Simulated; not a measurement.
# CoP: the effect of fixed moment

The system is CoP.

```xyz
2
Lattice="2.7391 0.0000 0.0000 0.0000 2.7391 0.0000 0.0000 0.0000 2.9604" Properties=species:S:1:pos:R:3 pbc="T T T"
Co    0.0000    0.0000    0.0000
P     1.3696    1.3696    1.4802
```

The cell was built by a generator and needn't be a form met in nature.

Alike in all runs:

```yaml
Program: an electronic-structure code
Task: single point
Functional: PBE
Potentials_or_basis: built-in PAW
Cutoff: "420 eV (not typed: the program's choice for these potentials)"
k_mesh: 8 × 8 × 8
Occupations: fermi-dirac, width 0.05 eV
```

| fixed moment | spin | starting moments | energy over the lowest run (meV/atom) | pressure (GPa) |
| --- | --- | --- | --- | --- |
| 0 | collinear spin, program default start | - | 5.9 | -1.0 |
| 0.5 | collinear spin, ferromagnetic start | [0.5, 0.0] μB | 0.0 | 0.6 |
| 1 | collinear spin, ferromagnetic start | [1.0, 0.0] μB | 16.9 | 4.3 |
| 1.5 | collinear spin, ferromagnetic start | [1.5, 0.0] μB | 83.3 | 8.8 |
| 2 | collinear spin, ferromagnetic start | [2.0, 0.0] μB | 267.2 | 14.2 |
| 2.5 | collinear spin, ferromagnetic start | [2.5, 0.0] μB | 555.0 | 22.0 |
| 3 | collinear spin, ferromagnetic start | [3.0, 0.0] μB | ? | ? |
| 4 | collinear spin, ferromagnetic start | [4.0, 0.0] μB | 1896.7 | 49.2 |

Problem. What does the run with fixed moment 3 give?

Solution. Energy over the lowest run 928.4 meV/atom; pressure 30.7 GPa.

Worked out: A parabola through the other rows of the energy over the lowest run, of slope 803 meV/atom per unit of fixed moment there, gives 918.6 meV/atom, against the run's 928.4. A parabola through the other rows of the pressure, of slope 17.4 GPa per unit of fixed moment there, gives 29.6 GPa, against the run's 30.7.

Caveats: the total moment is fixed, so each spin has its own Fermi level; the thresholds are loose for stress; a cell with one magnetic atom can't hold antiferromagnetic order, which such compounds often take (some runs); the pressure on the cell as given is tens of GPa (some runs).

Cost: 8 timed runs behind this (PBE single point; inputs of 2 atoms) took 1.4 to 2.2 s of wall time each (median 1.9 s), on 2 threads of Arm Neoverse V2. Launch command: `dft run input.yaml --threads 2 --pin off --max-ram 5632MiB --backend cpu --events-out ev --progress --plain --runs-dir out`. The hosts were shared, so the times are rough. The program was a development build.
